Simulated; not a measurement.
Method: DFT PBE, scalar-relativistic, plane waves, PAW. All cells share a 420 eV cutoff and Γ-centred k meshes spaced at most about 0.3 Å⁻¹ (about 0.25 or finer for metals, 2π included). No spin polarisation.

Temperature and zero-point effects are left out.

Task: Order these relaxed structures of Li3Y by energy, lowest first, with the energy over the lowest of them.
A. Space group Cmcm (No. 63), orthorhombic, a = 10.318 Å, b = 10.565 Å, c = 3.448 Å. Li on a site of symmetry m2m has 6 Li at 2.79–2.95 Å, 2 Y at 3.22 Å and 4 Li at 3.37–3.45 Å; around Li on a site of symmetry m lie 9 Li at 2.95–3.45 Å, 2 Y at 3.27 Å, 1 Y at 3.49 Å and 1 Y at 3.89 Å; Y is surrounded by 6 Li at 3.22–3.27 Å, 4 Y at 3.40–3.45 Å, 2 Li at 3.49 Å and 2 Li at 3.89 Å.
B. Space group Pm-3n (No. 223), cubic, a = 5.612 Å. Li has 2 Li at 2.81 Å, 4 Y at 3.14 Å and 8 Li at 3.44 Å; Y has 12 Li at 3.14 Å.

Result: A (0 meV/atom), B (59 meV/atom). Forms: A Cmcm; B A15 type, Pm-3n. Counting all near atoms (those within 1.25 times the shortest distance at each site; a plus sign parts nearer from farther groups): A has Li 12, Y 12+2; B has Li 2+12, Y 12. Both come from invented guesses. Even the lowest of the cells shown lies +0.10 eV/atom against the elements.

Cells relaxed within their symmetry can be saddle points. Some types were kept out of the candidates beforehand, so the set may lack a known form.
